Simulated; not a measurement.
input.yaml

```yaml
crystal:
  lattice:
    - [0.0, 2.2613228609, 2.2613228609]
    - [2.2613228609, 0.0, 2.2613228609]
    - [2.2613228609, 2.2613228609, 0.0]
  atoms:
    - { symbol: Zr, position: [0.0, 0.0, 0.0] }
hamiltonian:
  xc: pbesol
  pseudopotentials:
    kind: paw
    paw:
      Zr: "pseudopotentials/Zr.paw"
basis:
  ecutwfc: 420
  fft_grid_basis: typed
kpoints:
  mp_grid: { grid: [14, 14, 14], shift: [0, 0, 0] }
magnetization:
  spin_polarized: false
scf:
  occupations: { method: fermi_dirac, width: 0.1 }
  lower_state_search: "off"
output:
  stress: true
  write_density: true
  write_potential: true
  elf: true
  volumetric_format: npy
```

Terminal output

```
Warning: the record states the generating functional pbe (its physics header spells it `PBE`), which answers neither for hamiltonian.xc's functional nor for the pbesol family's — results may be inconsistent (PPs are generated against a specific XC)
Engine: dft, aarch64-unknown-linux-gnu
Pseudopotentials: kind: paw
Pseudopotential: Zr, paw, valence charge 12, recommended cutoff 420 eV (normal) 
Functional definition: PBEsol
  exchange = pbesol_x
  correlation = pbesol_c
Crystal: 1 atoms, lattice volume = 23.127 Å³
Basis set: ecut = 420 eV, 459 PW (Γ)
Bands: 10, of which v1, the nominal top of the filled ones, is band 6 counted from 1 (5 counted from 0)
Symmetry: 48 space group operations
Space group: Fm-3m (ITA 225), of the structure as read, at distance tolerance 2.8e-5 Å
k-points: 104 of 2744
Non-local potential: Zr, projectors of the file, l = 0: 3, l = 1: 2, l = 2: 2, l = 3: 2
PAW form: soft (Blöchl's): semilocal exchange-correlation on the pseudo side does not see the compensation charge
PAW frozen core: Zr, regenerated for the run's functional, and the local potential with it (the file was generated under x = pbe(κ = 0.804, μ = 0.2195149727645171), c = pbe(β = 0.06672455060314922))
PAW one-centre angular grid: Zr, 590 points (default); XC on 64 Gauss nodes
Initial density: superposition of atomic densities (neutral atoms: chi_scale 0, normalization atom), corrected by the library's trained network
Initial wavefunctions: pseudopotential atomic-orbital guess
Functional: x = pbesol(κ = 0.804, μ = 0.12345679012345678), c = pbesol(β = 0.046)
SCF iter   1: F=—  HF=-4128.618191 eV  |F-HF|=—  |Δ(HF+E_count)|=         —  Δρ=2.95e-3  dr2=1.01e-3  ethr=1.77e-3  ⟨swp⟩=5.0  Hψ=5821  notcnv=0
SCF iter   2: F=—  HF=-4128.617851 eV  |F-HF|=—  |Δ(HF+E_count)|=   3.41e-4  Δρ=1.76e-3  dr2=3.83e-4  ethr=8.40e-6  ⟨swp⟩=2.0  Hψ=2156  notcnv=0
SCF iter   3: F=—  HF=-4128.617863 eV  |F-HF|=—  |Δ(HF+E_count)|=   1.24e-5  Δρ=2.68e-4  dr2=7.19e-6  ethr=3.19e-6  ⟨swp⟩=1.9  Hψ=1152  notcnv=0
SCF iter   4: F=—  HF=-4128.617861 eV  |F-HF|=—  |Δ(HF+E_count)|=   1.88e-6  Δρ=9.74e-5  dr2=7.50e-7  ethr=5.99e-8  ⟨swp⟩=2.9  Hψ=1684  notcnv=0
iter 5 did not close the SCF: its close was put off for the readings that it lacked (scf_convergence_deferred on its scf_iter line)
SCF iter   5: F=-4128.617861 eV  HF=-4128.617861 eV  |F-HF|=3.93e-8  |Δ(HF+E_count)|=   1.35e-8  Δρ=1.74e-5  dr2=6.14e-8  ethr=6.25e-9  ⟨swp⟩=2.0  Hψ=1665  notcnv=0
SCF iter   6: F=-4128.617861 eV  HF=-4128.617861 eV  |F-HF|=7.92e-10  |Δ(HF+E_count)|=   2.36e-8  Δρ=4.79e-6  dr2=1.96e-9  ethr=5.12e-10  ⟨swp⟩=5.0  Hψ=5738  notcnv=0
SCF 1 converged in 6 iterations: F = -4128.617861 eV  dr2 = 1.96e-9
SCF converged after 6 iterations
Free energy (F): -4128.617861 eV
Harris-Foulkes:  -4128.617861 eV  (|F-HF|=7.92e-10)
Internal energy: -4128.567599 eV  (E = F + TS)
E sigma→0 (E₀):  -4128.592730 eV
Entropy (-TS):   -0.050262 eV (-50.262 meV/atom)
Fermi energy:    13.866516 eV
--- Per-component energies (eV) ---
  E_band       = -96.199518
  E_kinetic    = 332.649841
  E_local      = -625.158630  (includes V_loc(G=0)·N_el)
  E_nonlocal   = 82.329005
  E_hartree    = 192.859507
  E_xc         = -160.113081
  E_vxc        = -189.890912  (∫ρ·V_xc dr)
  E_paw        = -2900.262991  (= ΣΔE_a)
  E_vpaw       = -81.847666  (= ΣTr[D̂ρ^β])
  E_aug_tail   = 0.000024  (compensation charges beyond the density's cutoff)
  E_ewald      = -1051.036995
  E_core_change = 0.165720  (= ΣΔE_core)
  E_smearing   = -0.050262  (= −TS)
  E_closure    = 0.000000  (closes the sum)
  Σ components = -4128.617861   (vs F -4128.617861, Δ=0.00e0)
--- Stress (GPa, compression-positive) ---
       -3.324173      -0.000000      -0.000000
       -0.000000      -3.324173       0.000000
       -0.000000       0.000000      -3.324173
  P = ⅓ Tr σ = -3.3242 GPa (-33.242 kbar)
--- Band table (eV; the first three rows and the last of 104) ---
  k-point 0: bands = ["-34.7085", "-12.2397", "-12.2397", "-12.2397", "8.2994", "14.8514", "14.8514", "14.8514", "17.2838", "17.2838"]
  k-point 1: bands = ["-34.7014", "-12.2922", "-12.2462", "-12.2462", "8.4653", "14.6995", "14.9290", "14.9290", "17.2062", "17.2062"]
  k-point 2: bands = ["-34.6814", "-12.4371", "-12.2642", "-12.2642", "8.9330", "14.3410", "15.1078", "15.1078", "17.0681", "17.0681"]
  k-point 103: bands = ["-34.5142", "-12.9489", "-12.8213", "-12.6072", "12.0360", "13.0270", "13.9945", "16.4339", "19.6315", "22.5408"]
```

The PBEsol equation of state behind this took 0.96 s of wall time on 2 threads (processor not recorded). The program was a development build.
